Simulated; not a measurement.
Method: PBE, scalar-relativistic; collinear spin; PAW, 420 eV, 8×8×4 k-mesh, Gaussian smearing of 0.05 eV. The datasets are the program's generated set soft_2.

A crystal of composition XCd3, relaxed at this level of theory, gives this pattern between 10° and 80°.

Cu Kα1 powder pattern (kinematic, no thermal factors).
2θ (°) (relative intensity): 19.12 (2), 27.17 (2), 33.44 (100), 38.80 (50), 56.04 (33), 66.85 (38), 70.25 (11)

Question: Which lattice and cell does the pattern come from?

Answer: Cubic, space group Pm-3m (No. 221), a = 4.638 Å, b = 4.638 Å, c = 4.638 Å, α = 90.00°, β = 90.00°, γ = 90.00°. The line positions fix the lattice at most, not the space group, and lines under 1 % of the strongest aren't listed; this is the group of the computed cell.

The calculation on XCd3, where X is one element, gave:

- Band gap: zero (metallic)
- Density of states at the Fermi level: about 1 states/(eV·atom)
- Magnetic state: antiferromagnetic
- Site spin moments: X 7.28, -7.28 μB
- Spin moment of the cell: 0.00 μB
- Bader charges: X 1.24; Cd -0.41 e
- f electrons (orthogonalised atomic orbitals): X 7.11
- Formation energy from the elements (0 K, uncorrected): -0.26 eV/atom
- Bulk modulus (Birch–Murnaghan): 49 GPa
- Pressure derivative B0′: 5.1

Sites: X on 1a, Cd on 3c.

Question: Which element is X?
A. Tb
B. Eu
C. Gd
D. Sm

Answer: C. X is Gd, so the compound is GdCd3.

The cell came from substitution into a structure type; no database entry of this phase was matched, which doesn't show that none exists.

Without a U the 4f levels of Gd lie too near the Fermi level, so their share of the states there, and what hangs on it, is overstated. For elements this heavy, spin–orbit coupling would shift levels and gaps; it isn't included here. The run wasn't fully tested for a lower electronic state. Site moments are of spin, integrated over atomic spheres.

Time and hardware: 8 of the runs behind this (inputs of 8 atoms) took 23 s to 2.5 min of wall time each (median 25 s), on 2 threads of Arm Neoverse V2. Launch command: `dft run input.yaml --threads 2 --pin off --max-ram 2662MiB --backend cpu --events-out ev --progress --plain --runs-dir out`. The hosts were shared with other jobs. The program was a development build.
